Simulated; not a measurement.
# SnAs (rocksalt type): a single-point run

Aim: a sound single-point run of SnAs (rocksalt type). The structure is shown as the input types it.

Program: an electronic-structure code. Level of theory: DFT, r2SCAN, PAW with the program's default frozen-core files, scalar-relativistic. These are calculated values, not measurements.

## (1) The starting structure

It takes space group Fm-3m (No. 225, cubic). Conventional cell: a = 10.866 Å, b = 10.866 Å, c = 10.866 Å, α = 90.00°, β = 90.00°, γ = 90.00°.

As a file:

```
CELL_PARAMETERS angstrom
5.43280 5.43280 0.00000
-5.43280 5.43280 0.00000
0.00000 0.00000 10.86560
ATOMIC_POSITIONS crystal
Sn 0.00000 0.00000 0.00000
Sn 0.50000 0.50000 0.50000
As 0.50000 0.50000 0.00000
As 0.00000 0.00000 0.50000
```

## (2) Input and run

input.yaml reads:

```yaml
crystal:
  lattice:
    - [5.43279771, 5.43279771, 0.0]
    - [-5.43279771, 5.43279771, 0.0]
    - [0.0, 0.0, 10.86559542]
  atoms:
    - { symbol: Sn, position: [0.0, 0.0, 0.0] }
    - { symbol: Sn, position: [0.5, 0.5, 0.5] }
    - { symbol: As, position: [0.5, 0.5, 0.0] }
    - { symbol: As, position: [0.0, 0.0, 0.5] }
kpoints:
  mp_grid: { grid: [9, 9, 7] }
scf:
  occupations: { method: fermi_dirac, width: 0.1 }
  max_iter: 80
hamiltonian:
  xc: r2scan
  pseudopotentials: { kind: paw }
output:
  forces: true
  stress: true
  eigenvalues: true
```

The run is started by

```console
$ dft run input.yaml --threads 3 --pin off --max-ram 8192MiB --backend cpu --events-out ev --progress --plain --runs-dir out
```

Q: Will this input give a usable result? If not, why, and what should change?

This run ends as converged. Convergence says nothing about whether the input makes sense.

The structure is inflated by the factor 1.89 between bohr and ångström. The shortest distance in the input is 5.43 Å, between atoms 1 (Sn) and 3 (As).

Remedy: convert the lengths to the unit that the input reads.

Timing: of two timed runs behind this (inputs of 4 atoms), the shorter took 8.8 s of wall time and the longer 99 s, on 3 threads of Arm Neoverse V1. The hosts were shared, so the times are rough. The program was a development build.
